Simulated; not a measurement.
The calculation used DFT PBE, scalar-relativistic, plane waves, PAW. All cells share a 420 eV cutoff and Γ-centred k meshes spaced at most about 0.3 Å⁻¹ (about 0.25 or finer for metals, 2π included). No spin polarisation.

The zero of energy is the elements' standard structures at the same level (O₂ as a molecule); no fitted shifts are applied. The references include grey tin.

All energies are static (0 K, no zero-point motion). The comparison covers the computed candidates alone. Kohn–Sham gaps at this level usually fall short of measured ones.

A search for MgSn₂O₃ gave 4 distinct relaxed structures. Coordination counts O atoms around Mg and Sn (those within 1.25 times the shortest such distance or 1.15 times the sum of covalent radii; the shortest distance is added where it is long for a bond). Cells relaxed within their symmetry can be saddle points.

Q: What is the best candidate for MgSn₂O₃?

A: The one with space group R-3m (No. 166), reached from: Er2AlCo3 type (R-3m). It has a = 5.901 Å, c = 9.062 Å, 15.2 Å³/atom, a gap of 0.34 eV on the mesh. Mg is surrounded by 6 O at 2.28 Å and 2 Sn at 2.86 Å; Sn has 3 O at 2.17 Å and 1 Mg at 2.86 Å; around O lie 2 Sn at 2.17 Å and 2 Mg at 2.28 Å. Its energy over the elements is −1.445 eV/atom. Whether it is stable depends on the other phases of the system, which aren't compared here. An observed structure of this formula, if there is one, may be missing.

```
CELL_PARAMETERS angstrom
2.95062 1.70354 3.02078
-2.95062 1.70354 3.02078
0.00000 -3.40708 3.02078
ATOMIC_POSITIONS crystal
Mg 0.00000 0.00000 0.00000
Sn 0.68441 0.68441 0.68441
Sn 0.31559 0.31559 0.31559
O 0.00000 0.50000 0.00000
O 0.50000 0.00000 0.00000
O 0.00000 0.00000 0.50000
```

Q: How much higher is the P6/mmm structure with 16.8 Å³/atom and coordination Mg 12 from 3.4 Å, Sn 6 (reached from: CeCo3Cu2 type (P6/mmm))?

A: 0.79 eV/atom. It has no gap on its mesh.

Q: How much higher is the P6/mmm structure with 21.6 Å³/atom and coordination Mg 2, Sn 2 (reached from: random cell)?

A: 0.88 eV/atom. It has no gap on its mesh.
